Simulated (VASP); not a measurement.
# MoS2 in VASP: notebook

One slab, MoS2, is run at these levels: PBE+D3(BJ); tasks: single point.

Everything below comes from runs of VASP 6.6.1. Logs are shortened: lines on timing, memory, paths and dates and some standing lists are left out, and cuts for length are marked.

**1. The cell of the first run**

The cell holds a slab with vacuum, 6 atoms: a = 3.154 Å, b = 3.154 Å, c = 23.770 Å, α = 90.00°, β = 90.00°, γ = 120.00°.

The cell was built by a generator and needn't be a form met in nature.

**2. Single point, PBE+D3(BJ) (upper layer slid by (1/6, 2/6) of the cell)**

Input file INCAR:

```
PREC     = Accurate       # precision mode
ENCUT    = 520            # plane-wave cutoff, eV
EDIFF    = 1E-6           # SCF threshold, eV
ISMEAR   = 0              # smearing method
SIGMA    = 0.05           # smearing width, eV
LREAL    = False          # projectors in reciprocal space
LASPH    = True           # aspherical terms in the spheres
NELM     = 100            # most SCF steps
ALGO     = Fast           # electronic algorithm
ISIF     = 2              # what is computed and relaxed
LWAVE    = False          # write WAVECAR
LCHARG   = False          # write CHGCAR
LDIPOL   = True         
IDIPOL   = 3            
DIPOL    = 0.5 0.5 0.389
GGA      = PE             # functional
IVDW     = 12             # dispersion correction
NBANDS   = 35             # bands
```

Input file KPOINTS:

```
regular mesh
0
Gamma
  9 9 1
```

Input file POSCAR:

```
MoS2
1.0
    3.1540364383      0.0000000000      0.0000000000
   -1.5770182191      2.7314756800      0.0000000000
    0.0000000000      0.0000000000     23.7698264192
Mo S
2 4
Direct
    0.0000000000      0.0000000000      0.2552587679
    0.1666666667      0.3333333333      0.5234522792
    0.3333333333      0.6666666667      0.3212018916
    0.3333333333      0.6666666667      0.1893156442
    0.5000000000      1.0000000000      0.5893954029
    0.5000000000      1.0000000000      0.4575091554
```

Potentials or basis: VASP PAW PBE potentials, release 64 (Mo_sv, S).

Command:

```console
> cat potpaw_PBE.64/Mo_sv/POTCAR potpaw_PBE.64/S/POTCAR > POTCAR
> mpirun -np 1 vasp_std > vasp.out
```

OUTCAR:

```text
PREC = Accurate
   ENCUT = 520
   EDIFF = 1E-6
   ISMEAR = 0
   LREAL = False
   LASPH = True
   NELM = 100
   ISIF = 2
   GGA = PE
   IVDW = 12
 IVDW          = 12

 ion  position               nearest neighbor table
   1  0.000  0.000  0.255-   3 2.40   4 2.40   3 2.40   4 2.40   3 2.40   4 2.40
   2  0.167  0.333  0.523-   5 2.40   5 2.40   5 2.40   6 2.40   6 2.40   6 2.40
   3  0.333  0.667  0.321-   1 2.40   1 2.40   1 2.40
   4  0.333  0.667  0.189-   1 2.40   1 2.40   1 2.40
   5  0.500  0.000  0.589-   2 2.40   2 2.40   2 2.40
   6  0.500  0.000  0.458-   2 2.40   2 2.40   2 2.40

  LATTYP: Found a hexagonal cell.
 ALAT       =     3.1540364383
 C/A-ratio  =     7.5363195335

  Lattice vectors:

 A1 = (   3.1540364383,   0.0000000000,   0.0000000000)
 A2 = (  -1.5770182191,   2.7314756800,   0.0000000000)
 A3 = (   0.0000000000,   0.0000000000,  23.7698264192)

Analysis of symmetry for initial positions (statically):
=====================================================================
 Subroutine PRICEL returns:
 Original cell was already a primitive cell.

 Routine SETGRP: Setting up the symmetry group for a
 hexagonal supercell.

 Subroutine GETGRP returns: Found  2 space group operations
 (whereof  2 operations were pure point group operations)
 out of a pool of 24 trial point group operations.

The static configuration has the point symmetry C_1h.

Analysis of symmetry for dynamics (positions and initial velocities):
=====================================================================
 Subroutine PRICEL returns:
 Original cell was already a primitive cell.

 Routine SETGRP: Setting up the symmetry group for a
 hexagonal supercell.

 Subroutine GETGRP returns: Found  2 space group operations
 (whereof  2 operations were pure point group operations)
 out of a pool of 24 trial point group operations.

The dynamic configuration has the point symmetry C_1h.

 Subroutine INISYM returns: Found  2 space group operations
 (whereof  2 operations are pure point group operations),
 and found     1 'primitive' translations

----------------------------------------------------------------------------------------

                                     Primitive cell

  volume of cell :     204.7812

  direct lattice vectors                    reciprocal lattice vectors
     3.154036438  0.000000000  0.000000000     0.317054042  0.183051236  0.000000000
    -1.577018219  2.731475680  0.000000000     0.000000000  0.366102472  0.000000000
     0.000000000  0.000000000 23.769826419     0.000000000  0.000000000  0.042070143

  length of vectors
     3.154036438  3.154036438 23.769826419     0.366102472  0.366102472  0.042070143

  position of ions in fractional coordinates (direct lattice)
     0.000000000  0.000000000  0.255258768
     0.166666667  0.333333333  0.523452279
     0.333333333  0.666666667  0.321201892
     0.333333333  0.666666667  0.189315644
     0.500000000  0.000000000  0.589395403
     0.500000000  0.000000000  0.457509155

  ion indices of the primitive-cell ions
   primitive index   ion index
                 1           1
                 2           2
                 3           3
                 4           4
                 5           5
                 6           6

----------------------------------------------------------------------------------------

 KPOINTS: regular mesh

Automatic generation of k-mesh.
 Grid dimensions read from file:
 generate k-points for:    9    9    1

 Generating k-lattice:

  Cartesian coordinates                     Fractional coordinates (reciprocal lattice)
     0.035228227  0.020339026  0.000000000     0.111111111 -0.000000000  0.000000000
     0.000000000  0.040678052  0.000000000     0.000000000  0.111111111  0.000000000
     0.000000000  0.000000000  0.042070143     0.000000000  0.000000000  1.000000000

  Length of vectors
     0.040678052  0.040678052  0.042070143

  Shift w.r.t. Gamma in fractional coordinates (k-lattice)
     0.000000000  0.000000000  0.000000000

 Subroutine IBZKPT returns following result:
 ===========================================

 Found     25 irreducible k-points:

 Following reciprocal coordinates:
            Coordinates               Weight
  0.000000  0.000000  0.000000      1.000000
  0.111111  0.000000  0.000000      4.000000
  0.000000  0.111111  0.000000      2.000000
  0.222222  0.000000  0.000000      4.000000
  0.000000  0.222222  0.000000      2.000000
  0.333333 -0.000000  0.000000      4.000000
[... 16 lines left out ...]
 -0.222222 -0.444444  0.000000      4.000000
  0.444444  0.333333  0.000000      4.000000
   k-points           NKPTS =     25   k-points in BZ     NKDIM =     25   number of bands    NBANDS=     35
   number of dos      NEDOS =    301   number of ions     NIONS =      6
   total plane-waves  NPLWV = 103680
   dimension x,y,z NGX =    24 NGY =   24 NGZ =  180
   dimension x,y,z NGXF=    48 NGYF=   48 NGZF=  360
   ions per type =               2   4
   NGX,Y,Z   is equivalent  to a cutoff of  12.65, 12.65, 12.59 a.u.
   NGXF,Y,Z  is equivalent  to a cutoff of  25.30, 25.30, 25.18 a.u.
 SYSTEM =  unknown system
   PREC   = accura    normal or accurate (medium, high low for compatibility)
   ISTART =      0    job   : 0-new  1-cont  2-samecut
   ICHARG =      2    charge: 1-file 2-atom 10-const
   ISPIN  =      1    spin polarized calculation?
   LNONCOLLINEAR =      F non collinear calculations
   LSORBIT =      F    spin-orbit coupling
   LASPH  =      T    aspherical Exc in radial PAW
   ENCUT  =  520.0 eV  38.22 Ry    6.18 a.u.   5.86  5.86 44.20*2*pi/ulx,y,z
   NELM   =    100;   NELMIN=  2; NELMDL= -5     # of ELM steps
   EDIFF  = 0.1E-05   stopping-criterion for ELM
   LREAL  =      F    real-space projection
   EDIFFG = 0.1E-04   stopping-criterion for IOM
   NSW    =      0    number of steps for IOM
   IBRION =     -1    ionic relax: 0-MD 1-quasi-New 2-CG
   NFREE  =      0    steps in history (QN), initial steepest desc. (CG)
   ISIF   =      2    stress and relaxation
   ISYM   =      2    0-nonsym 1-usesym 2-fastsym
   POTIM  = 0.5000    time-step for ionic-motion
   TEBEG  =    0.0;   TEEND  =   0.0 temperature during run
   PSTRESS=    0.0 pullay stress
   NELECT =      52.0000    total number of electrons
   NUPDOWN=      -1.0000    fix difference up-down
   EMIN   =  10.00;   EMAX   =-10.00  energy-range for DOS
   EFERMI =   0.00;   METHOD = LEGACY
   ISMEAR =     0;   SIGMA  =   0.05  broadening in eV -4-tet -1-fermi 0-gaus
   EFERMI_NEDOS =   21; number of points for ismear=-14 and -15
   IALGO  =     68    algorithm
   IMIX   =      4    mixing-type and parameters
     AMIX     =   0.40;   BMIX     =  1.00
     AMIX_MAG =   1.60;   BMIX_MAG =  1.00
  volume/ion in A,a.u.               =      34.13       230.32
  Fermi-wavevector in a.u.,A,eV,Ry     =   1.036683  1.959047 14.622336  1.074711
  Thomas-Fermi vector in A             =   2.171085
   LORBIT       =      0    0 simple, 1 ext, 2 COOP (PROOUT), +10 PAW based schemes
   GGA     = PE    functional components
   LHFCALC =     F    Hartree Fock is set to
   AEXX    =    0.0000 exact exchange contribution
   IVDW    =    12    specifies the selected vdW correction
   LEPSILON=     F    determine dielectric tensor
   LRPA    =     F    only Hartree local field effects (RPA)
 non-spin polarized calculation
 RMM-DIIS sequential band-by-band and
 Gauss-broadening in eV      SIGMA  =   0.05
  energy-cutoff  :      520.00
  volume of cell :      204.78
 maximum number of plane-waves:      5546
   NGX = 11   NGY = 11   NGZ = 89

 number of electron      51.9999998 magnetization

 dipolmoment           0.000000      0.000000     -0.000615 electrons x Angstroem

 Free energy of the ion-electron system (eV)
  ---------------------------------------------------
  ext. energy  EPLUGINS =         0.00000000
  ---------------------------------------------------
  free energy    TOTEN  =       -43.62770755 eV

  energy without entropy =      -43.62770755  energy(sigma->0) =      -43.62770755

 E-fermi :   1.4208     XC(G=0):  -6.0913

 val. band max:        1.1000375687   @ k =   0.0000   0.0000   0.0000
 cond. band min:       2.5368319524   @ k =   0.3333   0.3333   0.0000
 fundamental gap:      1.4367943837
 Fermi energy:         1.4208104351

 k-point     1 :       0.0000    0.0000    0.0000
  band No.  band energies     occupation
      1     -60.0762      2.00000
      2     -60.0639      2.00000
      3     -34.2378      2.00000
      4     -34.2254      2.00000
      5     -33.9974      2.00000
      6     -33.9970      2.00000
[... 27 lines left out ...]
     34       3.8525      0.00000
     35       6.9328      0.00000

 k-point     2 :       0.1111    0.0000    0.0000
  band No.  band energies     occupation
      1     -60.0713      2.00000
      2     -60.0590      2.00000
      3     -34.2282      2.00000
      4     -34.2158      2.00000
      5     -34.0459      2.00000
      6     -34.0339      2.00000
[... 27 lines left out ...]
     34       3.9087      0.00000
     35       6.4436      0.00000

 k-point     3 :       0.0000    0.1111    0.0000
  band No.  band energies     occupation
      1     -60.0713      2.00000
      2     -60.0590      2.00000
      3     -34.2282      2.00000
      4     -34.2158      2.00000
      5     -34.0462      2.00000
      6     -34.0336      2.00000
[... 27 lines left out ...]
     34       3.9254      0.00000
     35       6.4832      0.00000

 k-point     4 :       0.2222    0.0000    0.0000
  band No.  band energies     occupation
      1     -60.0588      2.00000
      2     -60.0465      2.00000
      3     -34.2039      2.00000
      4     -34.1915      2.00000
      5     -34.1678      2.00000
      6     -34.1558      2.00000
[... 27 lines left out ...]
     34       4.4916      0.00000
     35       7.1715      0.00000

 k-point     5 :       0.0000    0.2222    0.0000
  band No.  band energies     occupation
      1     -60.0588      2.00000
      2     -60.0465      2.00000
      3     -34.2039      2.00000
      4     -34.1915      2.00000
      5     -34.1681      2.00000
      6     -34.1555      2.00000
[... 638 lines left out ...]
 k-point    22 :       0.3333    0.2222    0.0000
  band No.  band energies     occupation
      1     -60.0311      2.00000
      2     -60.0188      2.00000
      3     -34.3428      2.00000
      4     -34.3306      2.00000
      5     -34.1871      2.00000
      6     -34.1749      2.00000
[... 27 lines left out ...]
     34       5.6357      0.00000
     35       7.4586      0.00000

 k-point    23 :      -0.2222   -0.4444    0.0000
  band No.  band energies     occupation
      1     -60.0311      2.00000
      2     -60.0188      2.00000
      3     -34.3430      2.00000
      4     -34.3304      2.00000
      5     -34.1869      2.00000
      6     -34.1750      2.00000
[... 27 lines left out ...]
     34       5.6028      0.00000
     35       7.6060      0.00000

 k-point    24 :       0.4444    0.3333    0.0000
  band No.  band energies     occupation
      1     -60.0311      2.00000
      2     -60.0188      2.00000
      3     -34.3426      2.00000
      4     -34.3307      2.00000
      5     -34.1872      2.00000
      6     -34.1748      2.00000
[... 27 lines left out ...]
     34       5.6400      0.00000
     35       7.4450      0.00000

 [... further k-points ...]

------------------------ aborting loop because EDIFF is reached ----------------------------------------

 vacuum level on the upper side and lower side of the slab       (xc-potential included)        -0.174        -0.161

 Edisp (eV)   -2.18846

 E8    (eV) :    -0.9134

  FORCE on cell =-STRESS in cart. coord.  units (eV):
  Direction    XX          YY          ZZ          XY          YZ          ZX
  --------------------------------------------------------------------------------------
  -------------------------------------------------------------------------------------
  Total      -0.27957    -0.18927    -0.22632    -0.00000     0.30007     0.00000
  in kB      -2.18734    -1.48080    -1.77066    -0.00000     2.34769     0.00000
  external pressure =       -1.81 kB  Pullay stress =        0.00 kB

 VOLUME and BASIS-vectors are now :
 -----------------------------------------------------------------------------
  energy-cutoff  :      520.00
  volume of cell :      204.78
      direct lattice vectors                 reciprocal lattice vectors
     3.154036438  0.000000000  0.000000000     0.317054042  0.183051236  0.000000000
    -1.577018219  2.731475680  0.000000000     0.000000000  0.366102472  0.000000000
     0.000000000  0.000000000 23.769826419     0.000000000  0.000000000  0.042070143

 POSITION                                       TOTAL-FORCE (eV/Angst)
 -----------------------------------------------------------------------------------
      0.00000      0.00000      6.06746        -0.000000     -0.011998      0.034469
      0.00000      0.91049     12.44237         0.000000      0.012749     -0.030831
     -0.00000      1.82098      7.63491        -0.000000     -0.069357     -0.072654
     -0.00000      1.82098      4.50000        -0.000000     -0.000677      0.018860
      1.57702      0.00000     14.00983        -0.000000     -0.002224     -0.020852
      1.57702      0.00000     10.87491         0.000000      0.071507      0.071008
 -----------------------------------------------------------------------------------
    total drift:                               -0.000000     -0.000015     -0.000043

  FREE ENERGIE OF THE ION-ELECTRON SYSTEM (eV)
  ---------------------------------------------------
  free  energy   TOTEN  =       -45.8161678376 eV

  energy  without entropy=      -45.8161678376  energy(sigma->0) =      -45.81616784

 vacuum level on the upper side and lower side of the slab         6.551         6.563
```

Run time: 8.2 min. Hardware: 1 thread of AMD EPYC 7R43 (Zen 3), shared host; peak memory 0.36 GiB.

What came out:

- Free energy: -45.8162 eV
- Largest force: 0.101 eV/Å
- Band gap on the k mesh: 1.44 eV, indirect (least direct gap 1.76 eV)
- Dispersion energy per atom: -0.365 eV

Forces in eV/Å, atoms in the order of the input:
```
Mo   0.000 -0.012  0.034
Mo   0.000  0.013 -0.031
S    0.000 -0.069 -0.073
S    0.000 -0.001  0.019
S    0.000 -0.002 -0.021
S    0.000  0.072  0.071
```

**3. Single point, PBE+D3(BJ) (upper layer slid by (0/6, 1/6) of the cell)**

Input file INCAR:

```
SYSTEM = MoS2
PREC = Accurate
ENCUT = 520
EDIFF = 1E-7
ISMEAR = 0
SIGMA = 0.05
LREAL = .False.
LASPH = .True.
NELM = 100
ALGO = Fast
ISIF = 2
LWAVE = .False.
LCHARG = .True.
LDIPOL = .True.
IDIPOL = 3
DIPOL = 0.5 0.5 0.389
GGA = PE
IVDW = 12
LELF = .True.
LVHAR = .True.
LVACPOTAV = .True.
NBANDS = 35
```

Input file KPOINTS:

```
regular mesh
0
Gamma
  9 9 1
  0 0 0
```

Input file POSCAR:

```
MoS2
1.0
    3.1540364383      0.0000000000      0.0000000000
   -1.5770182191      2.7314756800      0.0000000000
    0.0000000000      0.0000000000     23.7698264192
Mo S
2 4
Direct
    0.0000000000      0.0000000000      0.2552587679
    0.0000000000      0.1666666667      0.5234522792
    0.3333333333      0.6666666667      0.3212018916
    0.3333333333      0.6666666667      0.1893156442
    0.3333333333      0.8333333333      0.5893954029
    0.3333333333      0.8333333333      0.4575091554
```

Potentials or basis: VASP PAW PBE potentials, release 64 (Mo_sv, S).

Command:

```console
> cat potpaw_PBE.64/Mo_sv/POTCAR potpaw_PBE.64/S/POTCAR > POTCAR
> mpirun -np 1 vasp_std > vasp.out
```

It took 8.3 min on 1 thread of AMD EPYC 7R43 (Zen 3), shared host; peak memory 0.37 GiB.

Results (log left out):

```
Free energy                            : -45.7844 eV
Largest force                          : 0.171 eV/Å
Band gap on the k mesh                 : 1.41 eV, indirect (least direct gap 1.75 eV)
Dispersion energy per atom             : -0.365 eV
Ionisation potential of the upper face : 5.53 eV
```

Forces in eV/Å, atoms in the order of the input:
```
Mo   0.005 -0.009  0.019
Mo  -0.005  0.009 -0.019
S    0.033 -0.056 -0.158
S   -0.001  0.000  0.018
S    0.000 -0.001 -0.018
S   -0.032  0.057  0.158
```

Levels at points of the mesh, in eV from the valence-band top:
| k point | band 22 | band 23 | band 24 | band 25 | band 26 | band 27 | band 28 | band 29 | band 30 | band 31 |
| --- | --- | --- | --- | --- | --- | --- | --- | --- | --- | --- |
| (0.00, 0.00, 0.00) | -1.81 | -1.81 | -1.77 | -0.65 | 0.00 | 2.43 | 2.45 | 2.48 | 2.49 | 2.67 |
